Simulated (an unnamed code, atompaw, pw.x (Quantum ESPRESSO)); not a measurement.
## Equation-of-state test of one PAW (atompaw) potential (zinc)

| Quantity | Value |
| --- | --- |
| Element | zinc (Zn) |
| Generator | atompaw 4.2.0.5 |
| Type | PAW |
| Functional | PBE |
| Relativity | scalar-relativistic |
| Frozen core | [Ar] |
| Valence charge | 12 |
| Reference configuration | 3d10 4s2 4p0 |
| Partial waves | 4s (bound): rc 2.95 bohr; 4s channel at 0.27 Ry: rc 2.95 bohr; 4p (bound, empty): rc 2.95 bohr; 4p channel at 0.5 Ry: rc 2.95 bohr; 3d (bound): rc 1.50 bohr; 3d channel at -0.4 Ry: rc 1.50 bohr |
| Local potential | bessel scheme, radius 2.65 bohr |
| Core correction | smooth core density matched at 2.00 bohr |
| Augmentation charge | besselshape compensation charge, radius 2.50 bohr; PAW radius 2.95 bohr; waves and projectors: custom polynom vanderbiltortho |

Crystal test: bcc Zn in pw.x 7.5, no spin, 15³ k-points, Fermi–Dirac smearing 0.01 Ry, cutoffs 135/900 Ry. The reference is all-electron LAPW (unnamed code) with the same functional, mesh and smearing; V0 and B0 come from Birch–Murnaghan fits to the pressures at five volumes. Errors are pseudo minus all-electron; Δ is the rms difference of the E(V) curves that follow from these fits, minima aligned, over ±6 % about the mean V0. Mesh and smearing are coarse, so the numbers serve the comparison and aren't converged zero-temperature values; the lattice is a test structure that the element need not adopt.

All-electron: a0 = 3.134 Å (V0 = 15.39 Å³/atom), B0 = 64.0 GPa.

**Question.** How far does the potential miss the all-electron equation of state?

**Answer.** mean pressure error (GPa): +1.25; a0 (Å): 3.152; a0 error (%): +0.60; B0 error (%): -2.3; Δ (meV/atom): 3.9. The largest radius (2.95 bohr) exceeds half the bond length (2.56 bohr), so the spheres overlap, which is one possible source of error among others. This is a poor potential for the solid.

```csv
V (Å³/atom),P all-electron (GPa),P pseudo (GPa)
14.468,4.67,6.21
14.848,2.51,3.89
15.229,0.67,1.90
15.610,-0.89,0.21
15.990,-2.22,-1.22
```

**Question.** At the middle volume, how do free energy and pressure move when the wave cutoff is lowered (ecutrho held at 900 Ry)?

**Answer.**

| cutoff (Ry) | shift of F (meV/atom) | shift of P (GPa) |
| --- | --- | --- |
| 61 | +195.9 | -7.52 |
| 81 | +20.0 | -0.53 |
| 108 | +8.2 | -0.58 |

The 8 pw.x runs together took about 5.9 min on one core of a shared server CPU.
